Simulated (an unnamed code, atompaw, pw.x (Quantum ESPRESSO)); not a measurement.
# From atom to crystal: PAW (atompaw) potential for B

B (Z = 5), PAW, made with atompaw 4.2.0.5 (LDA (PW92), scalar-relativistic). Core [He], reference 2s2 2p1. Waves: 2s (bound): rc 1.50 bohr; 2s channel at 2.55 Ry: rc 3.00 bohr; 2p (bound): rc 3.00 bohr; 2p channel at 0.05 Ry: rc 3.00 bohr; 3d channel at 0.3 Ry: rc 3.00 bohr. Local part: bessel scheme, radius 2.80 bohr. Core correction: smooth core density matched at 1.95 bohr. Augmentation charge: besselshape compensation charge, radius 2.65 bohr; PAW radius 3.00 bohr; waves and projectors: modrrkj vanderbiltortho.

Crystal test: diamond B in pw.x 7.5, no spin, 11³ k-points, Fermi–Dirac smearing 0.01 Ry, cutoffs 40/400 Ry. The lattice is a test structure that the element need not adopt, and mesh and smearing are coarse.

pw.x input:

```
&control
  calculation='scf', prefix='x', pseudo_dir='./', outdir='./tmp', tstress=.true., disk_io='low'
/
&system
  ibrav=0, nat=2, ntyp=1, ecutwfc=40, ecutrho=400, nbnd=10,
  occupations='smearing', smearing='fd', degauss=0.01
/
&electrons
  conv_thr=1e-09, mixing_beta=0.4, electron_maxstep=70
/
ATOMIC_SPECIES
B 1.0 B.UPF
CELL_PARAMETERS angstrom
  0.00000000 2.00183166 2.00183166
  2.00183166 0.00000000 2.00183166
  2.00183166 2.00183166 0.00000000
ATOMIC_POSITIONS crystal
B 0.0000 0.0000 0.0000
B 0.2500 0.2500 0.2500
K_POINTS automatic
11 11 11 0 0 0
```

```bash
pw.x < B.scf.in > B.scf.out
```

How does the run end?

Failed (cdiaghg: S matrix not positive definite). The largest radius (3.00 bohr) exceeds half the bond length (1.64 bohr), so the spheres overlap, which is one possible source of error among others. The log shows:

```
Message from routine setup:
     using ibrav=0 with symmetry is DISCOURAGED, use correct ibrav instead
     lattice parameter (alat)  =       5.3498  a.u.
     unit-cell volume          =     108.2703 (a.u.)^3
     number of electrons       =         6.00
     number of Kohn-Sham states=           10
     kinetic-energy cutoff     =      40.0000  Ry
     charge density cutoff     =     400.0000  Ry
     scf convergence threshold =      1.0E-09
     Exchange-correlation= SLA PW NOGX NOGC
     number of k points=    56  Fermi-Dirac smearing, width (Ry)=  0.0100
     iteration #  1     ecut=    40.00 Ry     beta= 0.40
     Error in routine cdiaghg (33):
     S matrix not positive definite
```
